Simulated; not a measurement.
# AlCl: convergence with scf exx energy threshold

Input of the first run (scf exx energy threshold 0.01); the others differ in this setting and in those tied to it:

File input.yaml:

```yaml
crystal:
  lattice:
    - [0.0, 2.84863476, 2.84863476]
    - [2.84863476, 0.0, 2.84863476]
    - [2.84863476, 2.84863476, 0.0]
  atoms:
    - { symbol: Al, position: [0.5, 0.5, 0.5] }
    - { symbol: Cl, position: [0.0, 0.0, 0.0] }
hamiltonian:
  xc: hse06
  pseudopotentials: { kind: paw }
kpoints:
  mp_grid: { grid: [4, 4, 4] }
scf:
  occupations: { method: gaussian, width: 0.1 }
  exx: { energy_threshold: 0.01 }
output:
  forces: true
  stress: true
  eigenvalues: true
```

Potentials or basis: built-in PAW.

Launch:

```console
$ dft run input.yaml --threads 2 --pin off --max-ram 5632MiB --backend cpu --events-out ev --progress --plain --runs-dir out
```

The cell was built by a generator and needn't be a form met in nature.

Hardware: 2 threads of Arm Neoverse V2, on a shared host.

```
scf exx energy threshold  energy less the tightest run, at zero smearing (meV/atom)  SCF cycles  CPU time (s)  peak memory (GiB)
                    0.01                                                       0.00          11           8.3                0.5
                   0.001                                                       0.00          11           8.3                0.5
                  0.0001                                                       0.00          11           8.4                0.5
                   1e-05                                                       0.00          10           8.4                0.5
                   1e-06                                                       0.00          11           8.5                0.5
                   1e-07                                                       0.00          12           8.6                0.5
```

Against the tightest run, the energy stays within 1 meV/atom from 0.01 on. The tightest run that finished is the yardstick and may itself not be fully converged.

Caveat, for the tightest run too: the k mesh is coarse (spacing up to 0.48 Å⁻¹), so the values aren't converged, least of all with exact exchange.
